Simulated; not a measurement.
# How much does Ga in Al(100), 2x2 scatter?

How strong a scatterer is Ga in Al(100), 2x2, and does relaxation matter?

Calculated with an electronic-structure code; plane-wave DFT, PBE, PAW files; ballistic transport by layer matching (Landauer), zero bias; PAW set soft_1, in the first sound run; inputs show where later runs differ.

### Step 1. The starting structure

The cell holds 48 atoms: 47 Al and 1 Ga. Cell: a = 5.725 Å, b = 5.725 Å, c = 24.288 Å, α = 90.0°, β = 90.0°, γ = 90.0°. It derives from Al. Regions: lead, 24 atoms (24 Al); scattering region, 24 atoms (23 Al and 1 Ga). The structure is stacked along c, and the current runs across the ab planes.

### Step 2. Transmission at ideal sites

The defect sits in one plane of the supercell, all atoms on ideal sites; the layers about the cell's end are the lead. The mesh across the current, 10×10, is finer than the density's, because channels open and close sharply across the zone. Energies from -0.1 to 0.1 eV in steps of 0.05 eV are too few for the program's thermal sum, so it prints no conductance; for a metal the transmission near the Fermi level serves, at a fraction of the cost.

input.yaml reads:

```yaml
crystal:
  lattice:
    - [5.7246940741, 0.0, 0.0]
    - [0.0, 5.7246940741, 0.0]
    - [0.0, 0.0, 24.28782]
  atoms:
    - { symbol: Al, position: [0.0, 0.0, 0.0416666667] }
    - { symbol: Al, position: [0.0, 0.5, 0.0416666667] }
    - { symbol: Al, position: [0.5, 0.0, 0.0416666667] }
    - { symbol: Al, position: [0.5, 0.5, 0.0416666667] }
    - { symbol: Al, position: [0.25, 0.25, 0.125] }
    - { symbol: Al, position: [0.25, 0.75, 0.125] }
    - { symbol: Al, position: [0.75, 0.25, 0.125] }
    - { symbol: Al, position: [0.75, 0.75, 0.125] }
    - { symbol: Al, position: [0.0, 0.0, 0.2083333333] }
    - { symbol: Al, position: [0.0, 0.5, 0.2083333333] }
    - { symbol: Al, position: [0.5, 0.0, 0.2083333333] }
    - { symbol: Al, position: [0.5, 0.5, 0.2083333333] }
    - { symbol: Al, position: [0.25, 0.25, 0.2916666667] }
    - { symbol: Al, position: [0.25, 0.75, 0.2916666667] }
    - { symbol: Al, position: [0.75, 0.25, 0.2916666667] }
    - { symbol: Al, position: [0.75, 0.75, 0.2916666667] }
    - { symbol: Al, position: [0.0, 0.0, 0.375] }
    - { symbol: Al, position: [0.0, 0.5, 0.375] }
    - { symbol: Al, position: [0.5, 0.0, 0.375] }
    - { symbol: Al, position: [0.5, 0.5, 0.375] }
    - { symbol: Al, position: [0.25, 0.25, 0.4583333333] }
    - { symbol: Al, position: [0.25, 0.75, 0.4583333333] }
    - { symbol: Al, position: [0.75, 0.25, 0.4583333333] }
    - { symbol: Al, position: [0.75, 0.75, 0.4583333333] }
    - { symbol: Ga, position: [0.0, 0.0, 0.5416666667] }
    - { symbol: Al, position: [0.0, 0.5, 0.5416666667] }
    - { symbol: Al, position: [0.5, 0.0, 0.5416666667] }
    - { symbol: Al, position: [0.5, 0.5, 0.5416666667] }
    - { symbol: Al, position: [0.25, 0.25, 0.625] }
    - { symbol: Al, position: [0.25, 0.75, 0.625] }
    - { symbol: Al, position: [0.75, 0.25, 0.625] }
    - { symbol: Al, position: [0.75, 0.75, 0.625] }
    - { symbol: Al, position: [0.0, 0.0, 0.7083333333] }
    - { symbol: Al, position: [0.0, 0.5, 0.7083333333] }
    - { symbol: Al, position: [0.5, 0.0, 0.7083333333] }
    - { symbol: Al, position: [0.5, 0.5, 0.7083333333] }
    - { symbol: Al, position: [0.25, 0.25, 0.7916666667] }
    - { symbol: Al, position: [0.25, 0.75, 0.7916666667] }
    - { symbol: Al, position: [0.75, 0.25, 0.7916666667] }
    - { symbol: Al, position: [0.75, 0.75, 0.7916666667] }
    - { symbol: Al, position: [0.0, 0.0, 0.875] }
    - { symbol: Al, position: [0.0, 0.5, 0.875] }
    - { symbol: Al, position: [0.5, 0.0, 0.875] }
    - { symbol: Al, position: [0.5, 0.5, 0.875] }
    - { symbol: Al, position: [0.25, 0.25, 0.9583333333] }
    - { symbol: Al, position: [0.25, 0.75, 0.9583333333] }
    - { symbol: Al, position: [0.75, 0.25, 0.9583333333] }
    - { symbol: Al, position: [0.75, 0.75, 0.9583333333] }
kpoints:
  mp_grid: { grid: [4, 4, 1] }
hamiltonian:
  xc: pbe
  pseudopotentials: { kind: paw, paw: { folder: soft_1 } }
scf:
  occupations: { method: fermi_dirac, width: 0.1 }
output:
  transmission: { leads: [[0, 4]], kmesh: [10, 10], e_range: [-0.1, 0.1], de: 0.05 }
  write_potential: true
  write_density: true
  volumetric_format: npy
  elf: true
```

The run is started by

```bash
$ dft run input.yaml --threads 4 --pin off --max-ram 15360MiB --backend cpu --events-out ev --progress --plain --runs-dir out
```

Numbers of over 12 decimals in the logs are rounded to 6 here.

The log of the run:

```text
Engine: dft, aarch64-unknown-linux-gnu
Pseudopotentials: kind: paw
Pseudopotential: Al, paw, valence charge 3, recommended cutoff 420 eV (normal), soft_1/Al.paw
Pseudopotential: Ga, paw, valence charge 13, recommended cutoff 420 eV (normal), soft_1/Ga.paw
Functional definition: PBE
  parameter kappa = 0.804
  parameter beta = 0.066725
  exchange = pbe_x(kappa = kappa, mu = beta*pi^2/3)
  correlation = pbe_c(beta = beta)
Crystal: 48 atoms, lattice volume = 795.963 Å³
Basis set: ecut = 420 eV, 15629 PW (Γ)
Bands: 125, of which v1, the nominal top of the filled ones, is band 77 counted from 1 (76 counted from 0)
Symmetry: 16 space group operations
Space group: P4/mmm (ITA 123), of the structure as read, at distance tolerance 9.3e-5 Å
k-points: 6 of 16
Non-local potential: Al, projectors of the file, l = 0: 2, l = 1: 2, l = 2: 1
Non-local potential: Ga, projectors of the file, l = 0: 2, l = 1: 2, l = 2: 3, l = 3: 1
PAW form: soft (Blöchl's): semilocal exchange-correlation on the pseudo side does not see the compensation charge
PAW one-centre angular grid: Al, 110 points (default); XC on 64 Gauss nodes
PAW one-centre angular grid: Ga, 590 points (default); XC on 64 Gauss nodes
Initial density: superposition of atomic densities (chi_scale 0.1, normalization cell, long waves kept (reshape's long-wave potential 0.54 eV rms))
Initial wavefunctions: pseudopotential atomic-orbital guess
Functional: x = pbe(κ = 0.804, μ = 0.219515), c = pbe(β = 0.066725)
SCF iter   1: F=—  HF=-29050.792221 eV  |F-HF|=—  |Δ(HF+E_count)|=         —  Δρ=2.77e-2  dr2=2.16e2  ethr=3.10e-3  ⟨swp⟩=6.2  Hψ=3494  notcnv=0  defer=16
preconditioner: auto → Kerker (q_TF=auto, 2.075 Å⁻¹)  [metal: Δε(μ)=0.007 eV  Ē_g=7.162 eV  σ=0.100 eV  W_gap=0.02  n_scr=112 (ndim 8)  ℏωp=16.3 eV  f_vac=0.000  D(μ)=24.93/eV (n_scr^D=166)]
SCF iter   2: F=—  HF=-29047.343550 eV  |F-HF|=—  |Δ(HF+E_count)|=    3.45e0  Δρ=1.67e-2  dr2=4.41e1  ethr=3.10e-3  ⟨swp⟩=3.0  Hψ=1635  notcnv=0  defer=57
SCF iter   3: F=—  HF=-29045.956679 eV  |F-HF|=—  |Δ(HF+E_count)|=    1.39e0  Δρ=6.86e-3  dr2=1.06e0  ethr=3.10e-3  ⟨swp⟩=3.0  Hψ=1690  notcnv=0  defer=58
SCF iter   4: F=—  HF=-29045.689380 eV  |F-HF|=—  |Δ(HF+E_count)|=   2.67e-1  Δρ=2.61e-3  dr2=5.96e-2  ethr=6.90e-4  ⟨swp⟩=3.2  Hψ=1562  notcnv=0  defer=62
SCF iter   5: F=—  HF=-29045.661252 eV  |F-HF|=—  |Δ(HF+E_count)|=   2.81e-2  Δρ=3.66e-4  dr2=2.15e-2  ethr=3.87e-5  ⟨swp⟩=2.0  Hψ=715  notcnv=0  defer=62
SCF iter   6: F=—  HF=-29045.660265 eV  |F-HF|=—  |Δ(HF+E_count)|=   9.87e-4  Δρ=6.40e-5  dr2=3.41e-4  ethr=1.39e-5  ⟨swp⟩=1.0  Hψ=684  notcnv=0  defer=62
SCF iter   7: F=—  HF=-29045.660272 eV  |F-HF|=—  |Δ(HF+E_count)|=   6.79e-6  Δρ=2.25e-5  dr2=1.16e-5  ethr=2.21e-7  ⟨swp⟩=2.3  Hψ=1019  notcnv=0  defer=62
SCF iter   8: F=—  HF=-29045.660294 eV  |F-HF|=—  |Δ(HF+E_count)|=   2.29e-5  Δρ=3.84e-6  dr2=5.55e-6  ethr=7.55e-9  ⟨swp⟩=2.0  Hψ=1054  notcnv=0  defer=63
SCF iter   9: F=—  HF=-29045.660294 eV  |F-HF|=—  |Δ(HF+E_count)|=   5.15e-8  Δρ=1.10e-6  dr2=1.24e-7  ethr=3.60e-9  ⟨swp⟩=1.0  Hψ=684  notcnv=0  defer=63
SCF iter  10: F=-29045.660294 eV  HF=-29045.660294 eV  |F-HF|=4.35e-9  |Δ(HF+E_count)|=  1.27e-10  Δρ=2.74e-7  dr2=4.69e-9  ethr=6.49e-11  ⟨swp⟩=18.5  Hψ=2958  notcnv=0
SCF 1 converged in 10 iterations: F = -29045.660294 eV  dr2 = 4.69e-9
  greatest PAW one-centre occupation: 0.994 electrons in one spin orbital (limit 2), on the Ga atom at site 24 (counted from 0), in its partial waves of l = 2
transmission: 68 of 651 steps passed
transmission: 138 of 651 steps passed
[...]
transmission: 651 of 651 steps passed
SCF converged after 10 iterations
Free energy (F): -29045.660294 eV
Harris-Foulkes:  -29045.660294 eV  (|F-HF|=4.35e-9)
Internal energy: -29044.916426 eV  (E = F + TS)
E sigma→0 (E₀):  -29045.288360 eV
Entropy (-TS):   -0.743868 eV (-15.497 meV/atom)
Fermi energy:    7.854274 eV
--- Per-component energies (eV) ---
  E_band       = 442.015266
  E_kinetic    = 1166.673897
  E_local      = -2408.251606  (includes V_loc(G=0)·N_el)
  E_nonlocal   = 373.727435
  E_hartree    = 1649.913158
  E_xc         = -1833.483631
  E_vxc        = -1425.420202  (∫ρ·V_xc dr)
  E_paw        = -24049.600900  (= ΣΔE_a)
  E_vpaw       = -564.543956  (= ΣTr[D̂ρ^β])
  E_aug_tail   = -0.000344  (compensation charges beyond the density's cutoff)
  E_ewald      = -3943.894437
  E_smearing   = -0.743868  (= −TS)
  E_closure    = -0.000000  (closes the sum)
  Σ components = -29045.660294   (vs F -29045.660294, Δ=0.00e0)
--- Band table (eV; the first three rows and the last of 6) ---
  k-point 0: bands = [... 73 lower, 7.1403, 7.1606, 7.2462, 7.2580, 7.2582, 7.2582, 7.2751, 7.3048, ... 44 higher]
  k-point 1: bands = [... 73 lower, 7.4975, 7.5188, 7.5217, 7.5575, 7.5757, 7.5832, 8.1815, 8.2256, ... 44 higher]
  k-point 2: bands = [... 73 lower, 7.6103, 7.6200, 7.6356, 7.6436, 8.2558, 8.2801, 8.2882, 8.2923, ... 44 higher]
  k-point 5: bands = [... 73 lower, 8.1310, 8.1375, 8.1562, 8.1926, 8.4795, 8.7751, 8.7751, 8.7852, ... 44 higher]
--- Transmission ---
  basis      : 293 plane waves across, 31 finite elements along
  points     : 21, standing for a mesh of 10 x 10
  energies   : 5 from -0.100000 to 0.100000 eV about the Fermi level, 0.050000 eV apart; the leads are filled to 0.000000 eV, and channels, transmission and decay are at 0.000000 eV
  crystal 0  : Al4, at the sites [0, 4], period 2.0240 Å, over 22.26 Å; its Hamiltonian steps by up to 6.8 meV
    offset         : up to 0.0000 Å between an atom of the period and one for which it stands
    channels       : 6.130000e0 a spin
    conductance    : none, the energies end too early or step too widely for 300 K: set another output.transmission.e_range or a lower de, or, where they end at an eighth of basis.ecutwfc, a higher one
  junction   : crystal 0 to crystal 0, 1.33 to 23.59 Å
    transmission   : 6.002544e0 a spin
    conductance    : none, the energies end too early or step too widely for 300 K: set another output.transmission.e_range or a lower de, or, where they end at an eighth of basis.ecutwfc, a higher one
```

Elapsed: 4 min, on 4 threads of Arm Neoverse V1, shared host; peak memory 2.5 GiB.

This step gave:

* free energy: -29045.6603 eV
* energy at zero smearing: -29045.2884 eV
* Fermi energy: 7.854 eV
* cell area: 32.77 Å²
* transmission per spin nearest the Fermi level: 6.003
* open channels per spin nearest the Fermi level: 6.13
* step of the lead's potential: 6.8 meV

Per spin. Table of transmission, zone mean by energy, zero at the Fermi level:

```
energy (eV)  transmission, zone mean
    -0.1000                     6.05
    -0.0500                     6.08
     0.0000                     6.00
     0.0500                     6.12
     0.1000                     6.25
```

Per spin. Table of open channels, zone mean, lead by energy, zero at the Fermi level:

```
energy (eV)  open channels, zone mean, lead
    -0.1000                            6.21
    -0.0500                            6.21
     0.0000                            6.13
     0.0500                            6.29
     0.1000                            6.37
```

Transmission over k1 and k2. At 0.0000 eV from the Fermi level.

Values, 10 rows by 10 columns:
```
3.88 3.66 3.97 5.95 5.95 5.95 5.95 5.95 3.97 3.66
5.88 3.97 5.87 6.64 5.96 5.96 5.96 6.64 5.87 3.97
7.86 5.95 6.64 7.82 4.96 7.59 4.96 7.82 6.64 5.95
7.89 5.95 5.96 4.96 8.71 4.99 8.71 4.96 5.96 5.95
7.89 5.95 5.96 7.59 4.99 8.87 4.99 7.59 5.96 5.95
7.89 5.95 5.96 4.96 8.71 4.99 8.71 4.96 5.96 5.95
7.86 5.95 6.64 7.82 4.96 7.59 4.96 7.82 6.64 5.95
5.88 3.97 5.87 6.64 5.96 5.96 5.96 6.64 5.87 3.97
3.88 3.66 3.97 5.95 5.95 5.95 5.95 5.95 3.97 3.66
3.84 3.88 5.88 7.86 7.89 7.89 7.89 7.86 5.88 3.88
```
Columns: k1 (b1) from -0.5 to 0.4; rows upwards: k2 (b2) from -0.5 to 0.4.

Open channels over k1 and k2. At 0.0000 eV from the Fermi level.

Values, 10 rows by 10 columns:
```
4.00 4.00 4.00 6.00 6.00 6.00 6.00 6.00 4.00 4.00
6.00 4.00 6.00 7.00 6.00 6.00 6.00 7.00 6.00 4.00
8.00 6.00 7.00 8.00 5.00 8.00 5.00 8.00 7.00 6.00
8.00 6.00 6.00 5.00 9.00 5.00 9.00 5.00 6.00 6.00
8.00 6.00 6.00 8.00 5.00 9.00 5.00 8.00 6.00 6.00
8.00 6.00 6.00 5.00 9.00 5.00 9.00 5.00 6.00 6.00
8.00 6.00 7.00 8.00 5.00 8.00 5.00 8.00 7.00 6.00
6.00 4.00 6.00 7.00 6.00 6.00 6.00 7.00 6.00 4.00
4.00 4.00 4.00 6.00 6.00 6.00 6.00 6.00 4.00 4.00
4.00 4.00 6.00 8.00 8.00 8.00 8.00 8.00 6.00 4.00
```
Columns: k1 (b1) from -0.5 to 0.4; rows upwards: k2 (b2) from -0.5 to 0.4.

Valence density in the ca plane at fractional y = 0.000, with atoms of Al and Ga within 0.2 Å of it. It is the smooth field of the valence electrons, not physical close to the nuclei.

Ten steps, logarithmic in the rise over the least value, from '0' (0 e/Å³) to '9' (36 e/Å³), each cell a mean:
```
00000000000000000000001378520000000000000000
00000000000000000000000123210000000000000000
00000000000000000000000011100000000000000000
00000000000000000000000000000000000000000000
00000000000000000000000000000000000000000000
00000000000000000000000000000000000000000000
00000000000000000000000000000000000000000000
00000000000000000000000000000000000000000000
00000000000000000000000000000000000000000000
00000000000000000000000000000000000000000000
00000000000000000000000000000000000000000000
00000000000000000000000000000000000000000000
00000000000000000000000112100000000000000000
00000000000000000000000256310000000000000000
00000000000000000000001389620000000000000000
```
Columns run along c (16.0 Å, from fractional 0.17 to 0.83 of the cell), rows up along a (5.7 Å). Atoms in or near the plane, at fractional coordinates: Al at (0.21, 0.00), Al at (0.21, 0.50), Al at (0.38, 0.00), Al at (0.38, 0.50), Ga at (0.54, 0.00), Al at (0.54, 0.50), Al at (0.71, 0.00), Al at (0.71, 0.50).

Electrostatic potential energy in the ca plane at fractional y = 0.000, with atoms of Al and Ga within 0.2 Å of it. With pseudopotentials it is smooth inside the atoms' cores, unlike the true potential.

Ten even steps from '0' (-8 eV) to '9' (16 eV), each cell a mean:
```
30572157776305721577764499835777640472057776
51000467776520003677765345346777652000367776
65435666666654356666666544566666665434666666
76666776666766667766667666677666676666776666
65434666666654346666666543466666665434666666
51000467776520003677765200036777652000367776
30572157776305721577764047215777640472057776
30893057776307930577763079305777630794057776
40230267776402302677764013025777640130257776
63112566666641125666666411256666664112566666
76556676666765566766667655667666676556676666
76556676666765566766667655667666676556676666
64112566666641125666666423356666664112566666
40130267776401302677764389636777640130157776
20893057776307930577763599935777630794057776
```
Columns run along c (16.0 Å, from fractional 0.17 to 0.83 of the cell; values clipped at the 3rd and 97th percentile), rows up along a (5.7 Å). Atoms in or near the plane, at fractional coordinates: Al at (0.21, 0.00), Al at (0.21, 0.50), Al at (0.38, 0.00), Al at (0.38, 0.50), Ga at (0.54, 0.00), Al at (0.54, 0.50), Al at (0.71, 0.00), Al at (0.71, 0.50).

ELF in the ca plane at fractional y = 0.000, with atoms of Al and Ga within 0.2 Å of it. It is the smooth field of the valence electrons, not physical close to the nuclei.

Values, 8 rows by 16 columns, each cell a mean:
```
0.41 0.29 0.45 0.36 0.41 0.28 0.46 0.31 0.25 0.17 0.32 0.35 0.42 0.27 0.46 0.35
0.61 0.61 0.58 0.56 0.61 0.61 0.59 0.54 0.43 0.40 0.50 0.57 0.61 0.61 0.58 0.56
0.60 0.58 0.55 0.52 0.60 0.58 0.56 0.53 0.56 0.53 0.55 0.53 0.60 0.58 0.56 0.52
0.32 0.25 0.41 0.32 0.33 0.24 0.41 0.32 0.35 0.24 0.43 0.31 0.34 0.23 0.42 0.31
0.41 0.29 0.45 0.36 0.41 0.29 0.45 0.37 0.42 0.28 0.46 0.36 0.42 0.28 0.46 0.35
0.61 0.62 0.58 0.57 0.61 0.62 0.59 0.56 0.55 0.54 0.55 0.58 0.61 0.62 0.58 0.56
0.60 0.58 0.55 0.52 0.60 0.57 0.56 0.48 0.38 0.33 0.46 0.52 0.60 0.57 0.56 0.52
0.33 0.26 0.41 0.32 0.34 0.25 0.42 0.26 0.22 0.13 0.29 0.30 0.34 0.24 0.42 0.31
```
Columns run along c (16.0 Å, from fractional 0.17 to 0.83 of the cell), rows up along a (5.7 Å). Atoms in or near the plane, at fractional coordinates: Al at (0.21, 0.00), Al at (0.21, 0.50), Al at (0.38, 0.00), Al at (0.38, 0.50), Ga at (0.54, 0.00), Al at (0.54, 0.50), Al at (0.71, 0.00), Al at (0.71, 0.50).

Over the solved energies the transmission per spin lies between 6.00 and 6.25, out of 6.24 channels of the lead on average (up to 6.37).

### Step 3. Resistance at ideal sites

This step: plane-wave DFT, PBE, PAW files; ballistic transport by layer matching (Landauer), zero bias; area resistance of the defect plane and resistivity an atomic per cent; PAW set soft_1.

Numbers from this step:

```yaml
area_resistance: 0.01598 fΩ m²
t_over_the_leads_mean_channel_count: 0.9771
resistivity_per_at_scaled_from_this_dense_plane_with_the_factor_3_over_4_for_isotropic_scattering: 0.2369 µΩ cm
```

Averaged over the energies near the Fermi level, 97.7 % of the channels pass, which makes 0.0160 fΩ m².

By hand, with T and the leads' channels N averaged over the energies near the Fermi level: RA = A (h/2e²)(1/T − 1/N) = 32.77×10⁻²⁰ m² × 12 906 Ω × (1/6.068 − 1/6.21) = 0.0160 fΩ m². Per atomic per cent: RA × A / V_atom × 0.01 × 3/4 = 0.237 µΩ cm, with the host's V_atom = 16.58 Å³.

[end of part 1 of 2]

[Logs are printed without paths, hosts, clocks, repeated set-up lines and the standing remarks that a program may print on its own settings, such as how far it seeks lower states.]

[Hosts, paths, dates, database ids (printed as entryN), source tags and the programs' standing remarks are cut or masked in the printed files.]
